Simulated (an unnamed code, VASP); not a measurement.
# One calculation of AlH3, two programs

The input INCAR:

```
  PREC = Accurate
  ENCUT = 600
  EDIFF = 1E-6
  ISMEAR = 0
  SIGMA = 0.1
  LREAL = F
  LASPH = T
  NELM = 60
  ALGO = Normal
  ISIF = 3
  LWAVE = F
  LCHARG = F
  GGA = PE
  IBRION = 2
  NSW = 80
  EDIFFG = -0.025
```

KPOINTS

```
regular mesh
0
Gamma
  4 3 3
```

File POSCAR:

```
AlH3
1.0
    0.0114297728      0.0381778602      3.4365263603
    6.6868108849      0.0390001104      0.0219306858
   -3.3096303561      5.8638740637      0.0524737303
Al H
3 9
Direct
    1.0152897333      0.5128341162      0.0162700267
   -0.0044439057      0.4907240415      0.4931344087
   -0.0123865621      1.0127985940      0.5011825582
    0.4985653709      0.5146378843      0.0076161442
   -0.0108910914      0.5742279460      0.7914594759
    0.0178479772      0.4118037271      0.1969259223
    0.0031799450      0.2086799917      0.7816711083
   -0.0050713238      0.7872361608      0.2047765095
    0.4946118807      0.4912433668      0.4954006164
   -0.0282746291      0.1966946046      0.4069423658
    0.0206856881      0.7930726437      0.5961723743
    0.5108869169      1.0060469231      0.5084484897
```

Input for the unnamed code:

```yaml
crystal:
  lattice:
    - [0.0114297728, 0.0381778602, 3.4365263603]
    - [6.6868108849, 0.0390001104, 0.0219306858]
    - [-3.3096303561, 5.8638740637, 0.0524737303]
  atoms:
    - { symbol: Al, position: [1.0152897333, 0.5128341162, 0.0162700267] }
    - { symbol: Al, position: [-0.0044439057, 0.4907240415, 0.4931344087] }
    - { symbol: Al, position: [-0.0123865621, 1.012798594, 0.5011825582] }
    - { symbol: H, position: [0.4985653709, 0.5146378843, 0.0076161442] }
    - { symbol: H, position: [-0.0108910914, 0.574227946, 0.7914594759] }
    - { symbol: H, position: [0.0178479772, 0.4118037271, 0.1969259223] }
    - { symbol: H, position: [0.003179945, 0.2086799917, 0.7816711083] }
    - { symbol: H, position: [-0.0050713238, 0.7872361608, 0.2047765095] }
    - { symbol: H, position: [0.4946118807, 0.4912433668, 0.4954006164] }
    - { symbol: H, position: [-0.0282746291, 0.1966946046, 0.4069423658] }
    - { symbol: H, position: [0.0206856881, 0.7930726437, 0.5961723743] }
    - { symbol: H, position: [0.5108869169, 1.0060469231, 0.5084484897] }
basis:
  ecutwfc: 420
kpoints:
  mp_grid: { grid: [4, 3, 3] }
hamiltonian:
  xc: pbe
scf:
  occupations: { method: gaussian, width: 0.1 }
  lower_state_search: "off"
output:
  forces: true
  stress: true
  eigenvalues: true
relax:
  adjacent_minimum: "off"
  f_tol: 0.025
  max_steps: 60
  cell: { stress_tol: 0.25 }
```

Change from the starting cell: cell x1, atoms moved at random (sigma 0.05 Å) and cell strained at random (1.5 %), then relaxed without symmetry.

Alike in both runs: task relaxation of cell and atoms; functional PBE; k mesh 4 × 3 × 3; occupations gaussian, width 0.1 eV; no spin polarisation.

|  | VASP | unnamed code |
| --- | --- | --- |
| version | VASP 6.6.1 | unnamed code |
| potentials or method | VASP PAW PBE potentials, release 64 (Al, H) | scalar-relativistic, plane waves, PAW |
| plane-wave cutoff (eV) | 600 | 420 |
| valence electrons in the cell | 18 | 18 |

The unnamed code gave:

```
gap on the k mesh at the Fermi level, each at its own relaxed structure (eV) : 2.22
relaxed volume (Å³/atom)                                                     : 10.74
relaxed cell length with the largest relative difference (Å)                 : 6.588
energy change over the relaxation (meV/atom)                                 : -30
```

Task: Which values does VASP return?

Result: gap on the k mesh at the Fermi level, each at its own relaxed structure (eV): 2.22; relaxed volume (Å³/atom): 10.70; relaxed cell length with the largest relative difference (Å): 6.576; energy change over the relaxation (meV/atom): -30.

Caveats: the k mesh is coarse (spacing up to 0.46 Å⁻¹), so the values aren't converged; an odd mesh through Γ misses points on the zone boundary, where band edges often lie.

How long it took:

|  | unnamed code | VASP |
| --- | --- | --- |
| wall time | 19 s | not given |
| run on | 1 thread | 1 core |
| processor | Arm Neoverse V2 | Intel Xeon 6975P-C (Granite Rapids) |
| launch command | `dft run input.yaml --threads 1 --pin off --max-ram 2048MiB --backend cpu --events-out ev --progress --plain --runs-dir out` | `mpirun -np 1 vasp_std > vasp.out` |

Each time is that of a single run on a host shared with other jobs, which can slow it. The unnamed code's time covers its whole relaxation, of 4 steps. The unnamed code was a development build. These times show the scale of the cost.
